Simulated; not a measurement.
ZnCdSe₂ as one 4-atom ordering (R3m) on the zincblende lattice, relaxed with r2SCAN, was run in a plane-wave code under altered settings. All numbers are computed, without spin polarisation but where a row says otherwise.

```
CELL_PARAMETERS angstrom
2.07944 1.20056 6.86318
-2.07944 1.20056 6.86318
0.00000 -2.40113 6.86318
ATOMIC_POSITIONS crystal
Zn 0.00041 0.00041 0.00041
Cd 0.49817 0.49817 0.49817
Se 0.36975 0.36975 0.36975
Se 0.88167 0.88167 0.88167
```

The base run's other keys:
```yaml
kpoints:
  mp_grid: { grid: [4, 4, 4] }
hamiltonian:
  xc: hse06
scf:
  occupations: { method: fixed }
  n_extra_bands: 5
```

It takes 19 iterations with 1961 plane waves at 420 eV and 13 k points, and leaves a mean stress of +0.73 GPa. The gap over this mesh is 1.705 eV. It ran on 4 threads of Arm Neoverse N1, with other jobs on the host.

Outcomes, with energy and stress as changes against the base:

| setting | outcome | ΔF (meV/atom) | Δ mean stress (GPa) | gap on the mesh (eV) | iterations | wall time |
| --- | --- | --- | --- | --- | --- | --- |
| scf.exx.singularity: regularized | converged | +0.1 | 0.0 | 1.705 | 19 | 71 s |
| PBE hybrid, exx coeff 0.15, omega 0.1 1/Å | converged | – | +0.3 | 1.450 | 15 | 61 s |
| scf.exx.max_outer_iter: 2 | not converged | – | – | – | 20 | 35 s |

A dash marks a value that wasn't obtained or can't be compared. Stress is positive in compression. The base took 71 s.

- PBE hybrid, exx coeff 0.15, omega 0.1 1/Å. That is 15 % exact exchange, screened with ω = 0.1 1/Å, against HSE06's 25 % screened at 0.208 1/Å. The mean stress moves by +0.3 GPa and the gap on the mesh by -0.255 eV (to 1.450). Totals of different functionals aren't comparable. The program warns that on this mesh the truncation of the exchange isn't bounded, so part of the change can be an error of the mesh.
- scf.exx.max_outer_iter: 2. The calculation stopped without meeting its thresholds. It stopped after 20 iterations; the base needs 19. Nothing that it printed is a property of the solid. Error: did not converge after 2 iterations: force_stationarity_tail = 1.09e-3 eV/Å (threshold 1.00e-3 eV/Å); what the largest force component was estimated still to have to move (the value above […]

Within 1 meV an atom, 0.1 GPa and 0.005 eV of the base stay: scf.exx.singularity: regularized.

Spin-orbit coupling is left out.

The stress of a hybrid is loosely converged in these runs.
